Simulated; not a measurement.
BaSiMoH, a cell with some sites substituted

```
CELL_PARAMETERS angstrom
4.23342 -0.06074 -0.02431
-2.16931 3.69723 0.04720
-0.02978 0.04958 5.15864
ATOMIC_POSITIONS crystal
Ba 0.92541 0.96192 0.00334
H 0.70538 0.37437 0.85748
Si 0.34728 0.66111 0.46374
Mo 0.64881 0.28803 0.54997
```

Single point with revPBE, no spin polarisation. Cutoff 420 eV, PAW datasets, 5×5×4 (shifted by 0.5, 0.5, 0 steps) k mesh, gaussian filling (width 0.0312 eV).

(1) Give the Bader charges.

(2) What does the stress say?

(3) Metal or insulator?

(4) Where is the largest force?

(5) What is the formation energy?

(6) Describe some of the short contacts.

Origin: a cell with some sites substituted, so it need not be a known compound. Caveats: many states at the Fermi level without spin polarisation, so a magnetic state may lie lower; the k mesh is coarse if the cell is a metal; atoms or cell far from equilibrium; forces of this functional can be a tenth off on these datasets.

Answers

(1) Bader charges in e: Ba +1.17, Si -0.72, Mo +0.07, H -0.52. In the mean Ba gives up most and Si takes most.

(2) The pressure is 7.0 GPa (compression positive), so with the atoms held at these fractions the cell would first expand; the forces are large, so a full relaxation may end otherwise. The principal stresses 1.1, 7.9, 12.2 GPa differ, so its shape would change too.

(3) It is a metal, with about 4.1 states/eV a cell as the mean within 0.25 eV of the Fermi level, mostly Mo d (72 %).

(4) The largest is on Mo4: 2.88 eV/Å, components (-0.37, 1.50, -2.44). It makes 136° with the line to a nearest neighbour, H2 at 1.62 Å, pointing away from it.

(5) 0.24 eV an atom against the elements' usual phases (free molecules for gases, crystals otherwise, with no correction for O₂ or N₂), so at this geometry it isn't bound against them. Relaxing would lower it.

(6) H–Mo at 1.62 Å: least valence density 0.92 e/Å³ and ELF 0.45 there. Ba–H at 2.33 Å: least valence density 0.24 e/Å³ and ELF 0.19 there. These are pseudo-fields; inside the PAW spheres they differ from the all-electron ones.

The run behind this (4 atoms in its input) took 49 s on 2 threads (processor not recorded). The program was a development build.
